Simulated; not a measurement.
This is a single-point calculation with a plane-wave code on an ordered 8-atom cell of GaBSb₂ on the zincblende lattice (I-42d); the level of theory is HSE06. The cell was relaxed beforehand with r2SCAN.

Input (YAML):
```yaml
crystal:
  lattice:
    - [-2.8641197446, 2.8641197446, 5.5814526058]
    - [2.8641197446, -2.8641197446, 5.5814526058]
    - [2.8641197446, 2.8641197446, -5.5814526058]
  atoms:
    - { symbol: B, position: [0.0, 0.0, 0.0] }
    - { symbol: Sb, position: [0.375, 0.3274077334, 0.4524077334] }
    - { symbol: B, position: [0.75, 0.25, 0.5] }
    - { symbol: Sb, position: [0.0774077334, 0.625, -0.0475922666] }
    - { symbol: Ga, position: [0.5, 0.5, 0.0] }
    - { symbol: Sb, position: [0.875, 0.9225922666, 0.5475922666] }
    - { symbol: Ga, position: [0.25, 0.75, 0.5] }
    - { symbol: Sb, position: [0.6725922666, 0.125, 0.0475922666] }
kpoints:
  mp_grid: { grid: [4, 4, 4] }
  band_path:
    path:
      - [0.0, 0.0, 0.0]
      - [0.0, 0.0, 0.5]
      - [0.25, 0.25, 0.25]
      - [0.0, 0.5, 0.0]
      - [0.5, 0.5, -0.5]
      - [0.3158306083, 0.6841693917, -0.3158306083]
      - [-0.3158306083, 0.3158306083, 0.3158306083]
      - [-0.1316612167, 0.1316612167, 0.5]
      - [0.5, 0.5, -0.1316612167]
      - [0.171875, 0.171875, -0.171875]
    npoints: 1
hamiltonian:
  xc: hse06
scf:
  occupations: { method: fixed }
  n_extra_bands: 6
output:
  forces: true
  stress: true
  eigenvalues: true
  write_density: true
  write_potential: true
  elf: true
  volumetric_format: npy
```

Command: `dft run input.yaml --threads 4 --pin off --max-ram 6451MiB --backend cpu --events-out ev --progress --plain --runs-dir out`. It took 8.5 min on 4 threads of Intel(R) Xeon(R) Processor @ 2.50GHz (Skylake/Cascade Lake), on a shared host; peak host memory 3.9 GiB.

Output, abridged:
```
scf.n_extra_bands = 6 over 46 filled bands (N_el = 92.0): the run solves 52 bands
Functional definition: HSE06
Crystal: 8 atoms, lattice volume = 183.143 Å³
Basis set: ecut = 420 eV, 3651 PW (Γ)
Symmetry: 8 space group operations
Space group: I-42d (ITA 122)
k-points: 13 of 64 (time reversal used)
[warm-up without exact exchange]
SCF iter   1: HF=-33814.344141 eV  Δρ=1.88e-3  dr2=7.52e-3
SCF iter   2: HF=-33814.345996 eV  Δρ=8.64e-4  dr2=1.48e-3
SCF iter   3: HF=-33814.346550 eV  Δρ=4.28e-4  dr2=1.16e-3
SCF iter   4: HF=-33814.346293 eV  Δρ=1.02e-4  dr2=2.00e-5
SCF iter   5: HF=-33814.346304 eV  Δρ=4.06e-5  dr2=1.99e-6
SCF 1 stopped early in 5 iterations: F = -33814.346305 eV  dr2 = 1.99e-6
[exact exchange on]
Exchange kernel: α = 0.2500, screened, ω = 0.2079 Å⁻¹, Wigner–Seitz truncation, v(0) = 1046.7124 eV·Å³, q-mesh 4×4×4
SCF iter   1: HF=-33832.945898 eV  Δρ=9.57e-3  dr2=7.81e-2
preconditioner: auto → none  [insulator: Δε(μ)=0.841 eV  ℏωp=19.8 eV]
SCF iter   2: HF=-33832.914352 eV  Δρ=2.40e-3  dr2=1.75e-2
SCF iter   3: HF=-33832.911514 eV  Δρ=1.63e-3  dr2=5.31e-3
SCF iter   4: HF=-33832.939202 eV  Δρ=1.97e-3  dr2=2.90e-3
SCF iter   5: HF=-33832.938439 eV  Δρ=8.46e-4  dr2=6.29e-4
SCF iter   6: HF=-33832.938268 eV  Δρ=1.88e-4  dr2=1.33e-4
SCF iter   7: HF=-33832.938985 eV  Δρ=1.78e-4  dr2=7.35e-5
SCF iter   8: HF=-33832.938964 eV  Δρ=1.37e-5  dr2=4.67e-6
SCF 2 stopped early in 8 iterations: F = -33832.938964 eV  dr2 = 4.67e-6
hybrid outer 1: dexx = +3.174e-2 eV, tail = 1.61e-4 eV
SCF iter   1: HF=-33832.938580 eV  Δρ=3.89e-5  dr2=6.81e-6
SCF iter   2: HF=-33832.938581 eV  Δρ=1.74e-5  dr2=7.21e-7
SCF iter   3: HF=-33832.938583 eV  Δρ=8.28e-6  dr2=1.74e-7
SCF iter   4: HF=-33832.938583 eV  Δρ=1.90e-6  dr2=1.19e-8
SCF iter   5: HF=-33832.938583 eV  Δρ=1.08e-6  dr2=2.39e-9
SCF 3 converged in 5 iterations: F = -33832.938583 eV  dr2 = 2.39e-9
hybrid outer 2: dexx = +2.845e-6 eV, tail = 5.02e-8 eV, Δε = 2.75e-3 eV, ΔF = 7.45e-3 eV/Å
hybrid SCF converged: 2 outer / 13 inner (+5 warm-up)
Free energy (F): -33832.938583 eV
Fermi energy:    8.785907 eV
--- Forces (eV/Å), atoms counted from 1 ---
  atom   1  B       0.00000      0.00000      0.00000
  atom   2  Sb    -0.12243      0.00000      0.00000
  atom   3  B       0.00000      0.00000      0.00000
  atom   4  Sb      0.00000    -0.12243      0.00000
  atom   5  Ga      0.00000      0.00000      0.00000
  atom   6  Sb      0.12243      0.00000      0.00000
  atom   7  Ga      0.00000      0.00000      0.00000
  atom   8  Sb      0.00000      0.12243      0.00000
--- Stress (GPa, compression-positive) ---
       -0.462727       0.000000       0.000000
        0.000000      -0.462727       0.000000
        0.000000       0.000000      -0.625714
  P = ⅓ Tr σ = -0.5171 GPa (-5.171 kbar)
```

Levels at the listed points, from bands.tsv (eV from the Fermi energy, bands near the gap, counted from 0):
```tsv
# k_distance	band_41	band_42	band_43	band_44	band_45	band_46	band_47	band_48	band_49
# fermi_ev = 8.785907
# [0, 0, 0] at k_distance = 0.000000
# [0, 0, 0.5] at k_distance = 0.775611
# [0.25, 0.25, 0.25] at k_distance = 1.057042
# [0, 0.5, 0] at k_distance = 1.605481
# [0.5, 0.5, -0.5] at k_distance = 2.221914
# [0.3158306083, 0.6841693917, -0.3158306083] at k_distance = 2.625937
# [-0.3158306083, 0.3158306083, 0.3158306083] at k_distance = 3.258582
# [-0.1316612167, 0.1316612167, 0.5] at k_distance = 3.662605
# [0.5, 0.5, -0.1316612167] at k_distance = 4.295249
# [0.171875, 0.171875, -0.171875] at k_distance = 4.975624
# levels_relative_to = fermi_ev
0.000	-3.047	-3.047	-0.021	0.000	0.000	0.918	1.474	1.931	3.223
0.776	-1.954	-1.461	-1.461	-1.174	-1.174	1.414	1.414	2.865	2.865
1.057	-2.667	-1.556	-1.556	-1.434	-1.434	2.188	2.188	2.541	2.541
1.605	-3.311	-2.639	-2.514	-1.700	-1.272	2.808	3.148	3.516	3.619
2.222	-3.008	-2.352	-2.352	-1.802	-1.802	1.211	1.211	1.779	1.779
2.626	-3.477	-2.659	-2.588	-1.436	-1.091	1.523	2.631	3.336	3.393
3.259	-3.477	-2.659	-2.588	-1.436	-1.091	1.523	2.631	3.336	3.393
3.663	-2.551	-1.592	-1.592	-1.507	-1.507	1.860	1.860	3.762	3.762
4.295	-2.551	-1.592	-1.592	-1.507	-1.507	1.860	1.860	3.762	3.762
4.976	-2.900	-2.900	-1.036	-0.518	-0.518	0.881	1.849	2.777	2.899
```
In order the rows are Γ, X, P, N, M, S, S₀, R, G, Γ–M (0.34).

Planar averages along the third cell vector, from rho_z.tsv and v_z.tsv (valence density with its augmentation; electrostatic potential energy of an electron, of which only differences have a meaning):

| z (Å) | ρ (e/Å³) | v_es (eV) |
| --- | --- | --- |
| 0.00 | 1.000 | 3.07 |
| 0.43 | 0.748 | 3.68 |
| 0.86 | 0.413 | 5.28 |
| 1.29 | 0.247 | 6.99 |
| 1.87 | 0.209 | 7.62 |
| 2.30 | 0.285 | 6.48 |
| 2.73 | 0.507 | 4.68 |
| 3.16 | 0.872 | 3.35 |
| 3.59 | 0.965 | 3.14 |
| 4.02 | 0.621 | 4.14 |
| 4.45 | 0.339 | 5.90 |
| 4.88 | 0.222 | 7.38 |
| 5.46 | 0.222 | 7.38 |
| 5.89 | 0.339 | 5.90 |
| 6.32 | 0.621 | 4.14 |
| 6.75 | 0.965 | 3.14 |

HSE06 gives an indirect gap of 0.88 eV, from Γ to Γ–M (0.34 of the way from Γ); the least direct gap is 0.92 eV at Γ. The gap is the least over the mesh and the extra points. The mean pressure at these positions is -0.5 GPa, compression counted positive. (The program warns that its thresholds are loose for a hybrid's stress.) The largest force is 0.12 eV/Å.

(Calculated; spin-unpolarised; the phase may be known or hypothetical.)

No spin-orbit coupling is included; it can move band edges with weight on the heavy atoms by tenths of an eV.
